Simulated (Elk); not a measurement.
# Core levels through a slab: V (111), 5 layers

The slab, cut from the bcc crystal, was relaxed on PAW files and then solved with all electrons:

```yaml
crystal:
  lattice:
    - [4.23854, 0.00000, 0.00000]
    - [-2.11927, 3.67068, 0.00000]
    - [0.00000, 0.00000, 16.46080]
  atoms:
    - { symbol: V, position: [0.83333, 0.16667, 0.40871] }
    - { symbol: V, position: [0.16667, 0.83333, 0.45852] }
    - { symbol: V, position: [0.50000, 0.50000, 0.50000] }
    - { symbol: V, position: [0.83333, 0.16667, 0.54148] }
    - { symbol: V, position: [0.16667, 0.83333, 0.59129] }
```

All numbers are PBE results (scalar-relativistic) from Elk 11.2.3 (with local patches), with a Γ-centred 8×8×1 k mesh, Fermi–Dirac smearing of 0.05 eV, R·Kmax = 7, lmax = 8, sphere radii V 1.98 bohr, no spin polarisation. Methods: all-electron APW+lo with Dirac cores.

The cell is 1×1, so reconstructions are forbidden, and in slabs of four or five layers the relaxations can be far larger than at a real surface. Elk's basis wasn't converged run by run.

Kohn–Sham V 2p3/2 levels count as depth below the Fermi level.

```
atom  height (Å)  level (eV)  sphere charge (e)
  V1        0.00      494.33             20.697
  V2        0.82      493.93             20.758
  V3        1.50      494.48             20.616
```

Task: What work function follows from the Coulomb potential in the vacuum?

Result: 3.71 eV.

Of two timed runs behind this (inputs of 3 to 5 atoms), the shorter took 13 s of wall time and the longer 2.4 min, on 2 threads of Arm Neoverse V1. Launch command: `OMP_NUM_THREADS=2 elk`. The hosts were shared, so the times are rough.
